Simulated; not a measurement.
The calculation used an electronic-structure code, DFT PBE, scalar-relativistic, plane waves, PAW. Settings: cutoff 420 eV, Γ-centred meshes spaced at most about 0.3 Å⁻¹, and about 0.25 Å⁻¹ or finer for metals (2π included), Gaussian smearing. No spin polarisation.

Temperature and zero-point effects are left out.

Two forms of Si2Sn were relaxed alike.

A.

```
Si Sn
1.0
     4.14723    0.00000    0.00000
    -2.07362    3.59161    0.00000
     0.00000    0.00000   10.19852
Si Sn
4 2
Direct
  0.00000 0.00000 0.38487
  0.33333 0.66667 0.03410
  0.00000 0.00000 0.61513
  0.66667 0.33333 0.96590
  0.66667 0.33333 0.70794
  0.33333 0.66667 0.29206
```

B.

```
Si Sn
1.0
     3.78120    0.00000    0.00000
    -1.89060    3.27462    0.00000
     0.00000    0.00000    5.04233
Si Sn
2 1
Direct
  0.33333 0.66667 0.60089
  0.66667 0.33333 0.39911
  0.00000 0.00000 0.00000
```

Question: Which form is favoured at zero pressure, and by what margin per atom?

Answer: A is lower, by 76 meV/atom. A has Si and Sn ordered on diamond sites, space group P-3m1 (No. 164), 25.3 Å³/atom and no gap on its mesh; B has space group P-3m1 (No. 164), 20.8 Å³/atom and no gap. Counting Si atoms around Sn (those within 1.25 times the shortest such distance or 1.15 times the sum of covalent radii; the shortest distance is added where it is long for a bond), A has Sn 4 and B has Sn 6 from 3.0 Å. The lower one is the more open, so pressure narrows the difference. Even the lower one lies +0.16 eV/atom against the reference forms of the elements (uncorrected), so neither is stable at this level. In A, Si on its first site is surrounded by 1 Si at 2.35 Å and 3 Sn at 2.57 Å; Si on its second site has 3 Si at 2.49 Å and 1 Sn at 2.63 Å; Sn has 4 Si at 2.57–2.63 Å. In B, Si has 3 Si at 2.41 Å and 3 Sn at 2.97 Å; Sn is surrounded by 6 Si at 2.97 Å. Both come from invented guesses. The lowest form computed isn't among them: it has Si and Sn ordered on diamond sites, space group P-3m1 (No. 164), 25.3 Å³/atom and lies 27 meV/atom below the best shown.

The zero gap of P-3m1 at 25.3 Å³/atom may come from the functional, which often closes small gaps. Cells relaxed within their symmetry can be saddle points. Some candidate types were left out of the draw beforehand, so a known form may be missing.
